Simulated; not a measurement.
Input

```yaml
crystal:
  lattice:
    - [-1.3498227877, 1.3498227877, 1.3498227877]
    - [1.3498227877, -1.3498227877, 1.3498227877]
    - [1.3498227877, 1.3498227877, -1.3498227877]
  atoms:
    - { symbol: Fe, position: [0.0, 0.0, 0.0] }
hamiltonian:
  xc: lda
  pseudopotentials:
    kind: paw
    paw:
      Fe: "pseudopotentials/Fe.paw"
basis:
  ecutwfc: 420
  fft_grid_basis: typed
kpoints:
  mp_grid: { grid: [27, 27, 27], shift: [0, 0, 0] }
magnetization:
  spin_polarized: false
scf:
  occupations: { method: fermi_dirac, width: 0.1 }
```

and its output:

```
Warning: the record states the generating functional pbe (its physics header spells it `PBE`), which answers neither for hamiltonian.xc's functional nor for the lda family's — results may be inconsistent (PPs are generated against a specific XC)
Engine: dft, x86_64-unknown-linux-gnu
Pseudopotentials: kind: paw
Pseudopotential: Fe, paw, valence charge 16, recommended cutoff 420 eV (normal) 
Functional definition: SPW92
  exchange = slater_x
  correlation = pw_c
Crystal: 1 atoms, lattice volume = 9.838 Å³
Basis set: ecut = 420 eV, 201 PW (Γ)
Bands: 12, of which v1, the nominal top of the filled ones, is band 8 counted from 1 (7 counted from 0)
Symmetry: 48 space group operations
Space group: Im-3m (ITA 229), of the structure as read, at distance tolerance 2.1e-5 Å
k-points: 560 of 19683
Non-local potential: Fe, projectors of the file, l = 0: 3, l = 1: 2, l = 2: 3, l = 3: 1
PAW form: soft (Blöchl's): semilocal exchange-correlation on the pseudo side does not see the compensation charge
PAW frozen core: Fe, regenerated for the run's functional, and the local potential with it (the file was generated under x = pbe(κ = 0.804, μ = 0.2195149727645171), c = pbe(β = 0.06672455060314922))
PAW one-centre angular grid: Fe, 590 points (default); XC on 64 Gauss nodes
Initial density: superposition of atomic densities (neutral atoms: chi_scale 0, normalization atom), corrected by the library's trained network
Initial wavefunctions: pseudopotential atomic-orbital guess
Functional: x = slater, c = lda
SCF iter   1: F=—  HF=-4419.712516 eV  |F-HF|=—  |Δ(HF+E_count)|=         —  Δρ=2.10e-2  dr2=2.07e-2  ethr=1.77e-3  ⟨swp⟩=4.9  Hψ=36023  notcnv=0
SCF iter   2: F=—  HF=-4419.708106 eV  |F-HF|=—  |Δ(HF+E_count)|=   4.41e-3  Δρ=3.21e-3  dr2=3.02e-4  ethr=1.30e-4  ⟨swp⟩=2.1  Hψ=13074  notcnv=0
SCF iter   3: F=—  HF=-4419.708329 eV  |F-HF|=—  |Δ(HF+E_count)|=   2.23e-4  Δρ=1.12e-3  dr2=3.53e-5  ethr=1.88e-6  ⟨swp⟩=2.2  Hψ=10227  notcnv=0
SCF iter   4: F=—  HF=-4419.708382 eV  |F-HF|=—  |Δ(HF+E_count)|=   5.30e-5  Δρ=4.31e-5  dr2=1.29e-7  ethr=2.20e-7  ⟨swp⟩=2.1  Hψ=11187  notcnv=0
iter 5 did not close the SCF: its close was put off for the readings that it lacked (scf_convergence_deferred on its scf_iter line)
SCF iter   5: F=-4419.708382 eV  HF=-4419.708382 eV  |F-HF|=2.08e-10  |Δ(HF+E_count)|=   2.84e-8  Δρ=5.99e-6  dr2=1.77e-9  ethr=8.07e-10  ⟨swp⟩=2.1  Hψ=9891  notcnv=0
SCF iter   6: F=-4419.708382 eV  HF=-4419.708382 eV  |F-HF|=0.00e0  |Δ(HF+E_count)|=  2.92e-10  Δρ=5.78e-7  dr2=1.65e-11  ethr=1.11e-11  ⟨swp⟩=1.4  Hψ=19497  notcnv=0
SCF 1 converged in 6 iterations: F = -4419.708382 eV  dr2 = 1.65e-11
SCF converged after 6 iterations
Free energy (F): -4419.708382 eV
Harris-Foulkes:  -4419.708382 eV  (|F-HF|=0.00e0)
Internal energy: -4419.612451 eV  (E = F + TS)
E sigma→0 (E₀):  -4419.660417 eV
Entropy (-TS):   -0.095931 eV (-95.931 meV/atom)
Fermi energy:    21.739204 eV
--- Per-component energies (eV) ---
  E_band       = -164.029480
  E_kinetic    = 356.799763
  E_local      = -1886.704374  (includes V_loc(G=0)·N_el)
  E_nonlocal   = 218.773618
  E_hartree    = 798.534725
  E_xc         = -119.163131
  E_vxc        = -154.250769  (∫ρ·V_xc dr)
  E_paw        = -1303.607144  (= ΣΔE_a)
  E_vpaw       = -295.717850  (= ΣTr[D̂ρ^β])
  E_aug_tail   = 0.000916  (compensation charges beyond the density's cutoff)
  E_ewald      = -2484.648360
  E_core_change = 0.401536  (= ΣΔE_core)
  E_smearing   = -0.095931  (= −TS)
  E_closure    = 0.000000  (closes the sum)
  Σ components = -4419.708382   (vs F -4419.708382, Δ=0.00e0)
```

Cost: a run of the calculation behind this needed 0.72 s of wall time on 4 threads (processor not recorded). The program was a development build.
